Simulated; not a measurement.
All numbers below come from DFT PBE, scalar-relativistic, plane waves, PAW. Settings: cutoff 420 eV, Γ-centred meshes spaced at most about 0.3 Å⁻¹, and about 0.25 Å⁻¹ or finer for metals (2π included), Gaussian smearing. No spin polarisation in the final relaxations.

Each of these unrelaxed guesses is relaxed in cell and atoms within its symmetry. A guess keeps its type if space group and coordination stay and the shape of the cell changes little (axis ratios within about 15 %, angles within 6°); the volume may change.

1. TlHg2N

```
Tl Hg N
1.0
     4.05039    0.00000    0.00000
     0.00000    4.05039    0.00000
     0.00000    0.00000    5.64468
Tl Hg N
1 2 1
Direct
  0.00000 0.00000 0.50000
  0.50000 0.50000 0.50000
  0.00000 0.00000 0.00000
  0.50000 0.50000 0.00000
```

2. CaInH

```
Ca In H
1.0
     2.70339   -3.67538    0.00000
     2.70339    3.67538    0.00000
     0.00000    0.00000    3.53071
Ca In H
1 1 1
Direct
  0.50000 0.50000 0.50000
  0.00000 0.00000 0.50000
  0.50000 0.50000 0.00000
```

Question: Which guesses survive the relaxation?

Answer: Guess 1 keeps its type.

```json
{"guess": "1", "kept": "yes", "start group": "P4/mmm", "end group": "P4/mmm", "V start (Å³/atom)": "23.2", "V end": "23.3", "b/a and c/a, end over start": "1.00, 1.00", "nearest neighbours start": "Hg 6, N 6, Tl 6", "nearest neighbours end": "Hg 6, N 6, Tl 6"}
{"guess": "2", "kept": "no", "start group": "Cmmm", "end group": "P4/mmm", "V start (Å³/atom)": "23.4", "V end": "30.5", "b/a and c/a, end over start": "-", "nearest neighbours start": "Ca 2, H 2, In 2", "nearest neighbours end": "Ca 2, H 2, In 4"}
```

Neighbours count within 15 % of an atom's shortest distance; end groups are read at 0.02 Å (0.05 Å in metals).

Spin–orbit coupling, which can matter for Hg and Tl, is left out. Cells relaxed within their symmetry can be saddle points.

Of two of the runs behind this (PBE cell relaxation; inputs of 3 to 4 atoms), the shorter took 43 s of wall time and the longer 2.9 min, on one thread of Arm Neoverse N1 or Arm Neoverse V2. Launch command: `dft run input.yaml --threads 1 --pin off --max-ram 2048MiB --backend cpu --events-out ev --progress --plain --runs-dir out`. The hosts were shared, and the program was a development build.
